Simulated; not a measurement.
AgAu:

```
CELL_PARAMETERS angstrom
3.05738 0.00000 0.00000
0.00000 3.05738 0.00000
0.00000 0.00000 4.29529
ATOMIC_POSITIONS crystal
Ag 0.00000 0.00000 0.00000
Au 0.50000 0.50000 0.50000
```

The cell was built by a generator and needn't be a form met in nature.

* Program: an electronic-structure code
* Task: relaxation of cell and atoms
* Functional: PBEsol0
* Potentials or basis: built-in PAW
* Cutoff: 420 eV (not typed: the program's choice for these potentials)
* k mesh: 5 × 5 × 3
* Occupations: fermi-dirac, width 0.05 eV
* Spin: no spin polarisation

At the start: volume 20.08 Å³/atom.

Task: Where does the relaxation end?

Result: It ends after 6 steps and the volume is 16.85 Å³/atom (-16.0 %); space group P4/mmm (No. 123, to 0.05 Å).

The path:
| step | energy change (eV) | largest force (eV/Å) | volume (Å³) |
| --- | --- | --- | --- |
| 1 | 0.0000 | 0.0000 | 40.15 |
| 2 | -0.3527 | 0.0000 | 34.76 |
| 3 | -0.3647 | 0.0000 | 33.09 |
| 4 | -0.3694 | 0.0000 | 33.72 |
| 5 | -0.3694 | 0.0000 | 33.71 |
| 6 | -0.3648 | 0.0000 | 33.71 |

Final structure:
```
CELL_PARAMETERS angstrom
2.86011 0.00000 0.00000
0.00000 2.86011 0.00000
0.00000 0.00000 4.12075
ATOMIC_POSITIONS crystal
Ag 0.00000 0.00000 0.00000
Au 0.50000 0.50000 0.50000
```

Caveat: the k mesh is coarse (spacing up to 0.49 Å⁻¹), so the values aren't converged, least of all with exact exchange; the volume moved by over 15 %; the plane-wave basis is chosen anew once the cell has moved, so the energies of steps on either side of that aren't comparable; the PAW data sets come from PBE, with cores solved anew for the run's functional, which leaves a small shift of forces and pressure.

Timing: the PBEsol0 cell relaxation behind this (2 atoms in its input) needed 87 s of wall time on one NVIDIA H100 GPU, with 2 threads of AMD EPYC 7R13 (Zen 3). The host was shared, so the time is rough. The program was a development build.
